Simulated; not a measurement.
All numbers below come from DFT PBE, scalar-relativistic, plane waves, PAW. Settings: cutoff 420 eV, Γ-centred meshes spaced at most about 0.3 Å⁻¹, and about 0.25 Å⁻¹ or finer for metals (2π included), Gaussian smearing. No spin polarisation in the final relaxations.

Each of these unrelaxed guesses is relaxed in cell and atoms within its symmetry. A guess keeps its type if space group and coordination stay and the shape of the cell changes little (axis ratios within about 15 %, angles within 6°); the volume may change.

1. Cd2Hg3Te5

```cif
data_structure
_symmetry_space_group_name_H-M 'I4/mmm'
_symmetry_Int_Tables_number 139
_cell_length_a 4.4038
_cell_length_b 4.4038
_cell_length_c 31.1392
_cell_angle_alpha 90.000
_cell_angle_beta 90.000
_cell_angle_gamma 90.000
_cell_volume 603.88
loop_
_atom_site_label
_atom_site_type_symbol
_atom_site_symmetry_multiplicity
_atom_site_Wyckoff_symbol
_atom_site_fract_x
_atom_site_fract_y
_atom_site_fract_z
_atom_site_occupancy
Cd1 Cd 4 e 0.50000 0.50000 0.40000 1
Hg1 Hg 2 b 0.50000 0.50000 0.00000 1
Hg2 Hg 4 e 0.50000 0.50000 0.20000 1
Te1 Te 2 a 0.00000 0.00000 0.00000 1
Te2 Te 4 e 0.50000 0.50000 0.10000 1
Te3 Te 4 e 0.00000 0.00000 0.20000 1
```

2. MgZn3Te4

```cif
data_structure
_symmetry_space_group_name_H-M 'I4/mmm'
_symmetry_Int_Tables_number 139
_cell_length_a 5.8406
_cell_length_b 5.8406
_cell_length_c 11.6813
_cell_angle_alpha 90.000
_cell_angle_beta 90.000
_cell_angle_gamma 90.000
_cell_volume 398.48
loop_
_atom_site_label
_atom_site_type_symbol
_atom_site_symmetry_multiplicity
_atom_site_Wyckoff_symbol
_atom_site_fract_x
_atom_site_fract_y
_atom_site_fract_z
_atom_site_occupancy
Mg1 Mg 2 a 0.00000 0.00000 0.00000 1
Zn1 Zn 4 d 0.00000 0.50000 0.25000 1
Zn2 Zn 2 b 0.50000 0.50000 0.00000 1
Te1 Te 4 c 0.00000 0.50000 0.00000 1
Te2 Te 4 e 0.00000 0.00000 0.25000 1
```

3. Mg3SeO

```cif
data_structure
_symmetry_space_group_name_H-M 'P6_3/mmc'
_symmetry_Int_Tables_number 194
_cell_length_a 6.1374
_cell_length_b 6.1374
_cell_length_c 5.2618
_cell_angle_alpha 90.000
_cell_angle_beta 90.000
_cell_angle_gamma 120.000
_cell_volume 171.65
loop_
_atom_site_label
_atom_site_type_symbol
_atom_site_symmetry_multiplicity
_atom_site_Wyckoff_symbol
_atom_site_fract_x
_atom_site_fract_y
_atom_site_fract_z
_atom_site_occupancy
Mg1 Mg 6 h 0.83863 0.67726 0.75000 1
Se1 Se 2 a 0.00000 0.00000 0.00000 1
O1 O 2 d 0.33333 0.66667 0.75000 1
```

Task: Which guesses survive the relaxation?

Result: Guesses 1 and 2 keep their type.

```csv
guess,kept,start group,end group,V start (Å³/atom),V end,"b/a and c/a, end over start",nearest neighbours start,nearest neighbours end
1,yes,I4/mmm,I4/mmm,30.2,29.0,"1.00, 1.01","Cd 6, Hg 6, Te 6","Cd 6, Hg 6, Te 6"
2,yes,I4/mmm,I4/mmm,24.9,24.8,"1.00, 1.00","Mg 6, Te 6, Zn 6","Mg 6, Te 6, Zn 6"
3,no,P6_3/mmc,P6_3/mmc,17.2,21.7,"1.00, 1.66","Mg 2, O 12, Se 6","Mg 8, O 6, Se 6"
```

Neighbours count within 15 % of an atom's shortest distance; end groups are read at 0.02 Å (0.05 Å in metals).

Spin–orbit coupling, which can matter for Hg and Te, is left out. Cells relaxed within their symmetry can be saddle points.

Timing: 3 of the runs behind this (PBE cell relaxation; inputs of 8 to 10 atoms) took 2.1 to 22 min of wall time each, on 1 to 4 threads of Intel Xeon at 2.5 GHz (Skylake/Cascade Lake). Launch command of the longest: `dft run input.yaml --threads 4 --pin off --max-ram 8192MiB --backend cpu --events-out ev --progress --plain --runs-dir out`. The hosts were shared, and the program was a development build.
